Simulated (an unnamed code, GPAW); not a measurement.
## A script for InAs (PBE in single-zeta orbitals)

These are simulated results from GPAW 26.7.0, not measurements. The cell was built from a prototype and was relaxed with r2SCAN in plane waves (unnamed code). Not every such cell is a known phase. All runs are without spin polarisation.

The symmetry is P6_3mc (No. 186, hexagonal); conventional cell a = 4.312 Å, c = 7.079 Å, 28.50 Å³ an atom. In has 4 As at 2.64–2.65 Å; As has 4 In at 2.64–2.65 Å.

The basis is minimal: single zeta, one radial function for each shell that the log's basis lists. It describes the filled bands fairly and the empty ones poorly.

run.py reads:

```python
import json
from ase import Atoms
from gpaw import GPAW, PW, FermiDirac

atoms = Atoms(['In', 'In', 'As', 'As'],
              cell=[[4.31205893, 0.0, 0.0], [-2.15602946, 3.73435257, 0.0], [0.0, 0.0, 7.07917031]],
              scaled_positions=[[0.333333333, 0.666666667, 0.000234412], [0.666666667, 0.333333333, 0.500234412], [0.333333333, 0.666666667, 0.374765588], [0.666666667, 0.333333333, 0.874765588]],
              pbc=True)
calc = GPAW(mode='lcao', basis='sz(dzp)', h=0.2, xc='PBE', kpts={'size': (6, 6, 2), 'gamma': True},
            occupations=FermiDirac(0.02), maxiter=100, legacy_gpaw=True, txt='gpaw.txt')
atoms.calc = calc
res = {'energy': atoms.get_potential_energy(force_consistent=True)}
res['electrons'] = calc.get_number_of_electrons()
res['k'] = calc.get_ibz_k_points().tolist()
res['levels'] = [calc.get_eigenvalues(kpt=i).tolist() for i in range(len(res['k']))]
points = [[0.0, 0.0, 0.0], [0.5, 0.0, 0.0], [0.333333, 0.333333, 0.0], [0.0, 0.0, 0.5], [0.5, 0.0, 0.5], [0.333333, 0.333333, 0.5]]
bands = calc.fixed_density(kpts=points, symmetry='off', txt='bands.txt')
res['points'] = [bands.get_eigenvalues(kpt=i).tolist() for i in range(len(points))]
json.dump(res, open('results.json', 'w'))
print('free energy (eV):', round(res['energy'], 5))
```

Command: `python run.py`.

The log gpaw.txt, trimmed of paths, versions and times, then the last line on the terminal. An iter line gives the energy in eV and the logarithms of the changes of orbitals (plane waves alone) and density (c: converged):

```
___ ___ ___ _ _ _
 |   |   |_  | | | |

 | | | | | . | | | |

 |__ |  _|___|_____|  26.7.0
 |___|_|

Input parameters:
  basis: sz(dzp)
  h: 0.2
  kpts: {gamma: True,
         size: (6, 6, 2)}
  maxiter: 100
  mode: lcao
  occupations: {fixmagmom: False,
                name: fermi-dirac,
                width: 0.02}
  xc: PBE

System changes: positions, numbers, cell, pbc, initial_charges, initial_magmoms

Initialize ...

species:
  In:
    name:    Indium
    Z:       49.0
    valence: 13
    core:    36
    charge:  0.0  # [|e|]
    compensation charges:
      type: gauss
      rc: 0.36  # [Å]
      lmax: 2
    cutoffs:
      filter: 2.09  # [Å]
      core: 2.48  # [Å]
    projectors
    | kind |    occ | energy [eV] | rcut [Å] |

    |------|--------|-------------|----------|

    |   5s |  2.000 |      -8.203 |    1.185 |

    |   5p |  1.000 |      -2.521 |    1.244 |

    |   4d | 10.000 |     -18.629 |    1.148 |

    |    s |        |      19.008 |    1.185 |

    |    p |        |      24.691 |    1.244 |

    |    d |        |       8.583 |    1.148 |

    LCAO basis set for In:
      Name: sz(dzp)
      Number of radial functions: 3
      Number of spherical harmonics: 9
        l=0, rc=7.7188 Bohr: 5s-sz confined orbital
        l=1, rc=10.7500 Bohr: 5p-sz confined orbital
        l=2, rc=4.4219 Bohr: 4d-sz confined orbital
      Number of RI-basis functions 0

  As:
    name:    Arsenic
    Z:       33.0
    valence: 5
    core:    28
    charge:  0.0  # [|e|]
    compensation charges:
      type: gauss
      rc: 0.33  # [Å]
      lmax: 2
    cutoffs:
      filter: 1.87  # [Å]
      core: 2.96  # [Å]
    projectors
    | kind |    occ | energy [eV] | rcut [Å] |

    |------|--------|-------------|----------|

    |   4s |  2.000 |     -14.487 |    1.058 |

    |   4p |  3.000 |      -5.196 |    1.058 |

    |    s |        |      12.725 |    1.058 |

    |    p |        |      22.016 |    1.058 |

    |    d |        |       0.000 |    1.058 |

    LCAO basis set for As:
      Name: sz(dzp)
      Number of radial functions: 2
      Number of spherical harmonics: 4
        l=0, rc=6.1250 Bohr: 4s-sz confined orbital
        l=1, rc=7.9531 Bohr: 4p-sz confined orbital
      Number of RI-basis functions 0

Reference energy: -442956.786521  # eV

Spin-paired calculation

Convergence criteria:
 Maximum [total energy] change in last 3 cyles: 0.0005 eV / valence electron
 Maximum integral of absolute [dens]ity change: 0.0001 electrons / valence electron
 Maximum integral of absolute [eigenst]ate change: 4e-08 eV^2 / valence electron
 Maximum number of scf [iter]ations: 100
 (Square brackets indicate name in SCF output, whereas a 'c' in
 the SCF output indicates the quantity has converged.)

Symmetries present (total): 1

  ( 1  0  0)
  ( 0  1  0)
  ( 0  0  1)

72 k-points: 6 x 6 x 2 Monkhorst-Pack grid + [1/12,1/12,1/4]
40 k-points in the irreducible part of the Brillouin zone
       k-points in crystal coordinates                weights
   0:     0.00000000    0.00000000    0.00000000          1/72
   1:     0.00000000    0.00000000    0.50000000          1/72
   2:     0.00000000    0.16666667    0.00000000          2/72
   3:     0.00000000    0.16666667    0.50000000          2/72
   4:     0.00000000    0.33333333    0.00000000          2/72
   5:     0.00000000    0.33333333    0.50000000          2/72
   6:     0.00000000    0.50000000    0.00000000          1/72
   7:     0.00000000    0.50000000    0.50000000          1/72
   8:     0.16666667   -0.33333333    0.00000000          2/72
   9:     0.16666667   -0.33333333    0.50000000          2/72
          ...
  39:     0.50000000    0.50000000    0.50000000          1/72

Wave functions: LCAO
  Diagonalizer: Serial LAPACK
  Atomic Correction: dense with blas
  Data-type: complex

Occupation numbers: Fermi-Dirac:
  width: 0.0200  # eV

Eigensolver
   LCAO using direct dense diagonalizer

Densities:
  Coarse grid: 20*20*36 grid
  Fine grid: 40*40*72 grid
  Total Charge: 0.000000

Density mixing:
  Method: separate
  Backend: msr1
  Linear mixing parameter: 0.05
  old densities: 10
  Width of damping distribution: 1.1
  Damping of long wavelength oscillations: 20

Hamiltonian:
  XC and Coulomb potentials evaluated on a 40*40*72 grid
  Using the PBE Exchange-Correlation functional
  Interpolation: tri-quintic (5. degree polynomial)
  Poisson solver: FastPoissonSolver using
    Stencil: 8*3+1=25 point O(h^6) finite-difference Laplacian
    FFT axes: [np.int64(0), np.int64(1), np.int64(2)]
    FST axes: []

XC parameters: PBE with 2 nearest neighbor stencil

Total number of cores used: 1

Number of atoms: 4
Number of atomic orbitals: 26
Number of bands in calculation: 26
Number of valence electrons: 36
Bands to converge: occupied
Positions:
   0 In     0.000000    2.489568    0.001659    ( 0.0000,  0.0000,  0.0000)
   1 In     2.156029    1.244784    3.541245    ( 0.0000,  0.0000,  0.0000)
   2 As     0.000000    2.489568    2.653029    ( 0.0000,  0.0000,  0.0000)
   3 As     2.156029    1.244784    6.192615    ( 0.0000,  0.0000,  0.0000)

Unit cell:
           periodic     x           y           z      points  spacing
  1. axis:    yes    4.312059    0.000000    0.000000    20     0.1867
  2. axis:    yes   -2.156029    3.734353    0.000000    20     0.1867
  3. axis:    yes    0.000000    0.000000    7.079170    36     0.1966

  Lengths:   4.312059   4.312059   7.079170
  Angles:   90.000000  90.000000 120.000000

Effective grid spacing dv^(1/3) = 0.1993

iter:   1   -13.289129        c
iter:   2   -13.266183        c -1.27
iter:   3   -13.152303        c -1.30
iter:   4   -13.149698        c -2.19
iter:   5   -13.149449c       c -2.83
iter:   6   -13.149445c       c -3.75
iter:   7   -13.149444c       c -4.13c

Converged after 7 iterations.

Energy contributions relative to reference atoms: (reference = -442956.786521)

Kinetic:        +95.391907
Potential:      -86.416777
External:        +0.000000
XC:             -22.348197
Entropy (-ST):   -0.000817
Local:           +0.224031
SIC:             +0.000000
--------------------------
Free energy:    -13.149853
Extrapolated:   -13.149444

Showing only first 2 kpts
 Kpt  Band  Eigenvalues  Occupancy
  0    16      4.42757    1.96694
  0    17      4.50859    1.01737
  0    18      4.50866    1.01570
  0    19      5.45108    0.00000

  1    16      3.93957    2.00000
  1    17      3.93957    2.00000
  1    18      5.92156    0.00000
  1    19      5.92156    0.00000

Fermi level: 4.50928

No gap
No difference between direct/indirect transitions

free energy (eV): -13.14985
```

The gap in the log is over the mesh alone; results.json adds the listed points. PBE in single-zeta orbitals gives no gap at the points read. On the same cell, plane-wave PBE (unnamed code, 12×12×4 k points and the special points) gives no gap at the points read and r2SCAN a gap of 0.14 eV; on shared hosts these took about 21 and 51 core-seconds on the 4-atom cell. Semilocal gaps usually lie below measured ones.

Spin-orbit coupling is left out, which matters wherever the heavy atoms make up the band edges.
